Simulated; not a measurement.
MgF2, CaF2, BaF2: one prototype (fluorite), with Mg, Ca, Ba on the same site. Each was relaxed with r2SCAN in a plane-wave code, and the gaps are read on those cells (d direct, i indirect). No spin polarisation and no zero-point or thermal terms; whether a cell exists isn't addressed.

(1) Order them by the HSE06 gap, smallest first (an overlap counts as negative).
A. CaF2
B. MgF2
C. BaF2

(2) And by the lattice length a, shortest first.
A. CaF2
B. MgF2
C. BaF2

(3) And by the mean ε∞ (r2SCAN), smallest first.
A. BaF2
B. MgF2
C. CaF2

## Answers

(1) B (8.70 eV), C (8.76 eV), A (9.45 eV).

(2) B (4.923 Å), A (5.439 Å), C (6.194 Å).

(3) B (2.1), C (2.2), A (2.3).

Spin-orbit coupling is left out.

The meshes of the hybrids are coarse, so their gaps aren't converged to the digits shown.

Timing: 23 timed runs behind this (inputs of 3 atoms) took 1.1 s to 2.6 min of wall time each (median 7.8 s), on 2 to 4 threads of various Arm Neoverse and Intel Xeon processors. The hosts were shared, so the times are rough. The program was a development build.
